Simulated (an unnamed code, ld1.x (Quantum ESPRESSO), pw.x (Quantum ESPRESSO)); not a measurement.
pw.x on diamond H: one setting changed

Potential: norm-conserving RRKJ (Kleinman–Bylander form), ld1.x (Quantum ESPRESSO) 7.5, PBE; core none, reference 1s1; waves: 2p channel at -0.15 Ry: rc 1.28 bohr; 1s (bound): rc 1.38 bohr; local part: the s channel; core correction: none.

The reference run (k-mesh 15³, cutoffs 40/160 Ry, Fermi–Dirac 0.01 Ry, mixing_beta 0.4, conv_thr 1e-9, no spin) gives 0.67 GPa at 3.427 Å³/atom, where all-electron LAPW gives -0.21 GPa. This run, with its own iteration cap, changes electron_maxstep to 4, a wrong or extreme entry chosen on purpose.

```
&control
  calculation='scf', prefix='x', pseudo_dir='./', outdir='./tmp', tstress=.true., disk_io='none'
/
&system
  ibrav=0, nat=2, ntyp=1, ecutwfc=40, ecutrho=160, nbnd=8,
  occupations='smearing', smearing='fd', degauss=0.01
/
&electrons
  conv_thr=1e-09, mixing_beta=0.4, electron_maxstep=4
/
ATOMIC_SPECIES
H 1.0 H.UPF
CELL_PARAMETERS angstrom
  0.00000000 1.50766447 1.50766447
  1.50766447 0.00000000 1.50766447
  1.50766447 1.50766447 0.00000000
ATOMIC_POSITIONS crystal
H 0.0000 0.0000 0.0000
H 0.2500 0.2500 0.2500
K_POINTS automatic
15 15 15 0 0 0
```

```bash
pw.x < H.scf.in > H.scf.out
```

Task: How does the run end?

Result: It does not reach self-consistency within its iteration cap.

```
Message from routine setup:
     using ibrav=0 with symmetry is DISCOURAGED, use correct ibrav instead
     lattice parameter (alat)  =       4.0292  a.u.
     unit-cell volume          =      46.2531 (a.u.)^3
     number of electrons       =         2.00
     number of Kohn-Sham states=            8
     kinetic-energy cutoff     =      40.0000  Ry
     charge density cutoff     =     160.0000  Ry
     scf convergence threshold =      1.0E-09
     Exchange-correlation= PBE
     number of k points=   120  Fermi-Dirac smearing, width (Ry)=  0.0100
     iteration #  1     ecut=    40.00 Ry     beta= 0.40
     total energy              =      -2.21344312 Ry
     estimated scf accuracy    <       0.00519819 Ry
     iteration #  2     ecut=    40.00 Ry     beta= 0.40
     total energy              =      -2.21378118 Ry
     estimated scf accuracy    <       0.00187482 Ry
     iteration #  3     ecut=    40.00 Ry     beta= 0.40
     total energy              =      -2.21380904 Ry
     estimated scf accuracy    <       0.00000123 Ry
     iteration #  4     ecut=    40.00 Ry     beta= 0.40
     total energy              =      -2.21381157 Ry
     estimated scf accuracy    <       0.00000329 Ry
     convergence NOT achieved after   4 iterations: stopping
     Message from routine punch:
     Nothing written, as per user request (disk_io='none')
```

The run took about 1.3 s on one core of a shared host (AMD EPYC 9R45, 192 threads, 1484 GiB, load 25).
